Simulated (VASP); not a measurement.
Te2Os:

```xyz
3
Lattice="0.0000 3.3555 3.3555 3.3555 0.0000 3.3555 3.3555 3.3555 0.0000" Properties=species:S:1:pos:R:3 pbc="T T T"
Os    0.0000    0.0000    0.0000
Te    1.6777    1.6777    1.6777
Te    5.0332    5.0332    5.0332
```

The cell comes from a database or a generator and needn't be the stable form of this composition.

Base run:

```yaml
Program: VASP 6.6.1
Functional: revPBE
Potentials_or_basis: VASP PAW PBE potentials, release 64 (Os, Te)
Cutoff: 520 eV
k_mesh: 7 × 7 × 7
Occupations: fermi-dirac, width 0.05 eV
Spin: no spin polarisation
```

Its results: pressure -6.6 GPa.

Problem. After a change of settings the same cell gave: pressure -7.1 GPa. Which change was it?
A. functional from revPBE to PW91
B. functional from revPBE to r2SCAN
C. functional from revPBE to RPBE
D. functional from revPBE to PBEsol

Solution. A.

PW91 binds more tightly than revPBE, so the same cell stands under less pressure.

Caveats: the PAW data sets were made with another functional, which shifts forces and pressure a little.

Runs at the PBE level aren't shown here.

Timing: 11 timed runs behind this (inputs of 3 atoms) needed 2.3 to 8.5 min of wall time each (median 2.8 min), on one MPI rank of AMD EPYC 7R13 (Zen 3). For example: revPBE band structure, 2.6 min; SCAN band structure, 8.5 min. This isn't a like-for-like benchmark. The hosts were shared with other jobs, which can slow a run.
